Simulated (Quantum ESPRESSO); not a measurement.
Runs of Quantum ESPRESSO 7.5 on TaO2. It takes space group P-3m1 (No. 164, trigonal). The conventional cell has a = 2.965 Å, b = 2.965 Å, c = 4.783 Å, α = 90.00°, β = 90.00°, γ = 120.00°. Around Ta (site symmetry -3m) lie 6 O at 2.09 Å. O (site symmetry 3m) is surrounded by 3 Ta at 2.09 Å. The cell comes from a database or a generator and needn't be the stable form of this composition.

| task | spin | U | magnetic state asked for | dos occupations | gap on the mesh (eV) | pressure (GPa) | moment (μB) | largest force (eV/Å) |
| --- | --- | --- | --- | --- | --- | --- | --- | --- |
| projected density of states | collinear, ferromagnetic start | Ta d U = 6 eV | free | tetrahedra_opt | none | (a) | 0.78 | 1.55 |
| single point | off | Ta d U = 6 eV | nm | - | none | 5.5 | - | 1.14 |
| single point | collinear, ferromagnetic start | Ta d U = 1 eV | free | - | none | 2.1 | (b) | (c) |
| single point | collinear, ferromagnetic start | Ta d U = 7 eV | free | - | none | (d) | 1.00 | 1.51 |

Alike in all rows: level PBE+U; potentials or basis GBRV 1.5 PBE; cell as given; k mesh 3 × 3 × 2; cutoff (eV) 612; smearing gaussian 0.05 eV; the mesh is coarse, so values aren't converged.

Task: Fill in the values left out.

Result: (a) 8.6; (b) 0.33; (c) 1.13; (d) 12.1.

Caveats: all runs use coarse meshes; forces of over 1 eV/Å show positions far from the minimum, so gaps and moduli don't describe the material at rest (some runs); an odd number of electrons without spin polarisation forces a metal (some runs); a magnetic or distorted state may lie lower (some runs); U without spin polarisation on a metal has little footing (some runs).

A k mesh can miss the band edges, and the runs leave out spin-orbit coupling on Ta.

A gap of «none» marks a metal or a gap under the smearing width.

Not every run made on this cell is shown here.

Timing: 4 timed runs behind this (inputs of 3 atoms) took 13 to 35 s of wall time each, on one thread of Intel Xeon at 2.7 GHz. The hosts were shared with other jobs.
